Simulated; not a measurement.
# Os and Au on the sites of fcc: ordering energies of Os3Au

All numbers below come from an electronic-structure code, DFT PBE, scalar-relativistic, plane waves, PAW. All cells share a 420 eV cutoff and Γ-centred k meshes spaced at most about 0.3 Å⁻¹ (about 0.25 or finer for metals, 2π included). No spin polarisation.

These are static total energies at zero pressure. Each row is a relaxed arrangement of Os and Au on shared sites of the fcc type. The column n gives the unlike atoms among the 12 nearest shared sites, averaged over those sites; energies count from the lowest row.

```csv
row,space group,source,atoms,n (of 12),V (Å³/atom),gap on mesh (eV),ΔE (meV/atom)
1,P4/mmm (No. 123),invented,4,4.00,15.14,0,0
2,Pmmm (No. 47),invented,4,5.00,15.14,0,?
3,Pm-3m (No. 221),invented,4,6.00,15.00,0,284
```

The cell of row 2:

```cif
data_structure
_symmetry_space_group_name_H-M 'Pmmm'
_symmetry_Int_Tables_number 47
_cell_length_a 2.7676
_cell_length_b 3.8963
_cell_length_c 5.6152
_cell_angle_alpha 90.000
_cell_angle_beta 90.000
_cell_angle_gamma 90.000
_cell_volume 60.55
loop_
_atom_site_label
_atom_site_type_symbol
_atom_site_symmetry_multiplicity
_atom_site_Wyckoff_symbol
_atom_site_fract_x
_atom_site_fract_y
_atom_site_fract_z
_atom_site_occupancy
Os1 Os 1 c 0.00000 0.00000 0.50000 1
Os2 Os 2 t 0.50000 0.50000 0.72875 1
Au1 Au 1 a 0.00000 0.00000 0.00000 1
```

Problem. Take rows 1 and 3 to fix a model with nearest pairs alone, and estimate the missing value.

Solution. The slope is (284 − 0)/(6.00 − 4.00) = 142 meV/atom for each unlike neighbour. At n = 5.00 that gives 0 + (142) × (5.00 − 4.00) = 142 meV/atom. The computed value is 64 meV/atom, so the model is off by +78. Nearest pairs aren't enough here: farther pairs and the strain of relaxing around atoms of unlike size count too.

These runs have no spin–orbit coupling, which can matter for Au and Os. Only small cells were tried. Some candidate types were left out of the draw beforehand, so a known form may be missing.
